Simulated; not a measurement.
Structure optimisation: palladium, hcp

The calculation used DFT, RPBE, plane waves (420 eV) with PAW, scalar-relativistic. The PAW files were generated under PBE, with cores re-solved for the functional.

k-point mesh 13×13×7, Fermi-Dirac smearing 0.05 eV, starting moments 0.50 ×2 μB. Cell and atoms relax.

Starting structure:

```
Pd
1.0
     2.75050    0.00000    0.00000
    -1.37525    2.38200    0.00000
     0.00000    0.00000    4.49157
Pd
2
Cartesian
  0.0000 1.5880 1.1229
  1.3753 0.7940 3.3687
```

Question: What cell does the relaxation end in?

Answer: P6_3/mmc (spin ignored) with a = 2.802 Å, c = 4.672 Å (c/a = 1.667); 15.89 Å³ per atom against 14.71 at the start (8.0 %).

Question: How much energy does the relaxation gain?

Answer: 47.7 meV per atom.

Question: Which magnetic state does it end in?

Answer: ferromagnetic, net 0.32 μB per atom; moments 0.33 ×2 μB.

Cost: the RPBE relaxation behind this (2 atoms in its input) needed 24 s of wall time on 2 threads of Arm Neoverse V2. The host was shared, so the time is rough. The program was a development build.
